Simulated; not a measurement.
Theory: DFT PBE, scalar-relativistic, plane waves, PAW. The screen uses 420 eV, coarse Γ-centred meshes (up to 0.6 Å⁻¹ on the start cell), Gaussian smearing of 0.2 eV, tolerances of 0.08 eV/Å and 0.8 GPa and 16 steps at most, with the symmetry of each start kept. No spin polarisation. Energies are free energies per atom, good to about 0.1 eV/atom between metallic cells, end volumes are rough, and groups of ends are read at 0.1 Å.

Two trial cells of HfNb3O3, not yet relaxed:

A.

```cif
data_structure
_symmetry_space_group_name_H-M 'P4/mmm'
_symmetry_Int_Tables_number 123
_cell_length_a 4.5500
_cell_length_b 4.5500
_cell_length_c 4.4000
_cell_angle_alpha 90.000
_cell_angle_beta 90.000
_cell_angle_gamma 90.000
_cell_volume 91.09
loop_
_atom_site_label
_atom_site_type_symbol
_atom_site_symmetry_multiplicity
_atom_site_Wyckoff_symbol
_atom_site_fract_x
_atom_site_fract_y
_atom_site_fract_z
_atom_site_occupancy
Hf1 Hf 1 a 0.00000 0.00000 0.00000 1
Nb1 Nb 2 e 0.50000 0.00000 0.50000 1
Nb2 Nb 1 c 0.50000 0.50000 0.00000 1
O1 O 2 f 0.50000 0.00000 0.00000 1
O2 O 1 d 0.50000 0.50000 0.50000 1
```

B.

```cif
data_structure
_symmetry_space_group_name_H-M 'P6/mmm'
_symmetry_Int_Tables_number 191
_cell_length_a 4.7735
_cell_length_b 4.7735
_cell_length_c 5.4198
_cell_angle_alpha 90.000
_cell_angle_beta 90.000
_cell_angle_gamma 120.000
_cell_volume 106.95
loop_
_atom_site_label
_atom_site_type_symbol
_atom_site_symmetry_multiplicity
_atom_site_Wyckoff_symbol
_atom_site_fract_x
_atom_site_fract_y
_atom_site_fract_z
_atom_site_occupancy
Hf1 Hf 1 b 0.00000 0.00000 0.50000 1
Nb1 Nb 3 f 0.50000 0.00000 0.00000 1
O1 O 3 g 0.50000 0.00000 0.50000 1
```

**Question.** Which is lower as given, and which after relaxing?

**Answer.** As given, A is lower by 1.54 eV/atom. Relaxed, A is lower by 0.24 eV/atom, so the order holds. A goes from P4/mmm at 13.0 Å³/atom to P4/mmm at 12.5 Å³/atom and gains 0.02 eV/atom. B goes from P6/mmm at 15.3 Å³/atom to P6/mmm at 14.9 Å³/atom and gains 1.33 eV/atom. The closest pair in A goes from Nb–O at 2.20 Å to Hf–O and Nb–O at 2.22 Å. The closest pair in B goes from Hf–O, Nb–Nb and O–O at 2.39 Å to Nb–O at 1.97 Å. At the end: counting O atoms around Hf and Nb (those within 1.25 times the shortest such distance or 1.15 times the sum of covalent radii; a slash parts the counts of unlike sites), A has Hf 4, Nb 4/6 and B has Hf 6, Nb 2.

Spin–orbit coupling, which can matter for Hf, is left out.

Time and hardware: of two of the runs behind this (PBE cell relaxation; inputs of 7 atoms), the shorter took 30 s of wall time and the longer 40 s, on one thread of Intel Xeon at 2.7 GHz. Launch command: `dft run input.yaml --threads 1 --pin off --max-ram 2560MiB --backend cpu --events-out ev --progress --plain --runs-dir out`. The hosts were shared with other jobs. The program was a development build.
